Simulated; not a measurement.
# Energy ranking of GeI structures

All numbers below come from DFT PBE, scalar-relativistic, plane waves, PAW. Settings: cutoff 420 eV, Γ-centred meshes spaced at most about 0.3 Å⁻¹, and about 0.25 Å⁻¹ or finer for metals (2π included), Gaussian smearing. No spin polarisation.

Formation energies are uncorrected and refer to the elements' standard structures at the same level.

All energies are static (0 K, no zero-point motion). Larger cells and other orderings weren't all tried, so the list isn't exhaustive. For metals, differences of a few meV/atom aren't resolved. No dispersion correction is applied, so the spacing and binding between layers, chains or molecules are poorly described (Cmcm), and this can change margins and order among such cells. Spin–orbit coupling, which can matter for I, is left out. In R-3m, P-6m2, Pm-3m, Fm-3m an odd number of electrons in the primitive cell allows no gap without spin; a larger cell or a magnetic state could open one. The reference form of I is held partly by dispersion forces, which this level lacks.

Invented guesses were relaxed alike, and ends that match in structure were merged. ΔE counts from the first row. Coordination counts I atoms around Ge (those within 1.25 times the shortest such distance or 1.15 times the sum of covalent radii; the shortest distance is added where it is long for a bond). The ends were matched against large subsets of the Crystallography Open Database and the Materials Project, so a missing match doesn't prove that a structure is unreported.

```tsv
#	reached from	type and space group	atoms	Å³/atom	coordination	ΔE (meV/atom)	gap on mesh (eV)	in databases
1	CrB type (Cmcm)	Cmcm (No. 63)	4	39.8	Ge 2	0	0.00	no match
2	close-packed anion layers stacked A, repeated with a shift to B	R-3m (No. 166)	2	29.5	Ge 6 from 3.2 Å	269	0.00	no match
3	AgAu type (P-6m2)	tungsten carbide, P-6m2 (No. 187)	2	29.4	Ge 6 from 3.2 Å	304	0.00	no match
4	random cell	caesium chloride, Pm-3m (No. 221)	2	27.2	Ge 8 from 3.3 Å	349	0.00	no match
5	rock salt type (Fm-3m)	rock salt, Fm-3m (No. 225)	2	31.4	Ge 6 from 3.2 Å	352	0.00	no match
```

The lowest: Space group Cmcm (No. 63), orthorhombic, a = 4.443 Å, b = 13.073 Å, c = 5.478 Å. Ge is surrounded by 2 Ge at 2.76 Å and 2 I at 2.85 Å; I has 2 Ge at 2.85 Å. Its energy over the elements is +0.02 eV/atom. The formation energy is too near zero to say whether this cell lies below the elements. An observed structure of this formula, if there is one, may be missing.

```xyz
4
Lattice="2.2216 -6.5366 0.0000 2.2216 6.5366 0.0000 0.0000 0.0000 5.4784" Properties=species:S:1:pos:R:3 pbc="T T T"
Ge    2.2216   -6.3820    4.1088
Ge    2.2216    6.3820    1.3696
I     2.2216   -1.6313    4.1088
I     2.2216    1.6313    1.3696
```

The second: Space group R-3m (No. 166), trigonal, a = 3.909 Å, c = 13.354 Å. Ge has 6 I at 3.17 Å and 6 Ge at 3.91 Å; around I lie 6 Ge at 3.17 Å and 6 I at 3.91 Å. Counting I atoms around Ge, the first has Ge 2 and the second has Ge 6 from 3.2 Å. Cells relaxed within their symmetry can be saddle points. Some structure types and database cells were kept out of the candidates from the start, so a known form may be missing.
